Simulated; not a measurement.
Method: DFT PBE, scalar-relativistic, plane waves, PAW. All cells share a 420 eV cutoff and Γ-centred k meshes spaced at most about 0.3 Å⁻¹ (about 0.25 or finer for metals, 2π included). No spin polarisation.

All energies are static (0 K, no zero-point motion).

Task: Order these relaxed structures of BiO4 by energy, lowest first, with the energy over the lowest of them.
A.

```xyz
5
Lattice="-2.5495 2.5495 2.5495 2.5495 -2.5495 2.5495 2.5495 2.5495 -2.5495" Properties=species:S:1:pos:R:3 pbc="T T T"
Bi    0.0000    0.0000    0.0000
O     1.2747    1.2747    1.2747
O    -1.2747    1.2747    1.2747
O     1.2747    1.2747   -1.2747
O     1.2747   -1.2747    1.2747
```

B.

```xyz
10
Lattice="5.0040 0.0000 0.0000 0.0000 5.0040 0.0000 0.0000 0.0000 6.2853" Properties=species:S:1:pos:R:3 pbc="T T T"
Bi    2.5020    2.5020    0.0000
Bi    0.0000    0.0000    0.0000
O     2.9933    4.5128    1.3276
O     4.5128    2.0108    1.3276
O     0.4913    2.0108    4.9577
O     4.5128    2.9933    4.9577
O     2.9933    0.4913    4.9577
O     2.0108    4.5128    4.9577
O     2.0108    0.4913    1.3276
O     0.4913    2.9933    1.3276
```

C.

```xyz
5
Lattice="-2.1622 2.1622 3.1329 2.1622 -2.1622 3.1329 2.1622 2.1622 -3.1329" Properties=species:S:1:pos:R:3 pbc="T T T"
Bi    0.0000    0.0000    0.0000
O     2.1622    0.0000    1.5665
O     0.0000    2.1622    1.5665
O     0.0000    0.0000    2.5264
O     0.0000    0.0000    3.7394
```

Result: B (0 meV/atom), C (433 meV/atom), A (832 meV/atom). Forms: B P4/nbm; C I4/mmm; A Im-3m. Counting O atoms around Bi (those within 1.25 times the shortest such distance or 1.15 times the sum of covalent radii, 1.27 where that leaves under three; a plus sign parts nearer from farther groups; the shortest distance is added where it exceeds 1.18 times the sum of covalent radii): B has Bi 8; C has Bi 10+8 from 2.5 Å; A has Bi 8. B holds O–O pairs (shortest 1.39 Å, as in superoxide); C holds O–O pairs (shortest 1.21 Å, as in O₂) (bonds between like non-metal atoms; other contacts aren't counted). All come from invented guesses. The lowest form computed isn't among them: it has space group I4/mmm (No. 139), 14.1 Å³/atom and lies 10 meV/atom below the best shown.

Weakly bound directions are ill-defined at this level, which has no dispersion term (P4/nbm), and this can change margins and order among such cells. These runs have no spin–orbit coupling, which can matter for Bi. In I4/mmm, Im-3m an odd number of electrons in the primitive cell allows no gap without spin; a larger cell or a magnetic state could open one. A magnetic state wasn't ruled out in cells without spin, among them I4/mmm, Im-3m. Cells relaxed within their symmetry can be saddle points. Some candidate types were left out of the draw beforehand, so a known form may be missing.
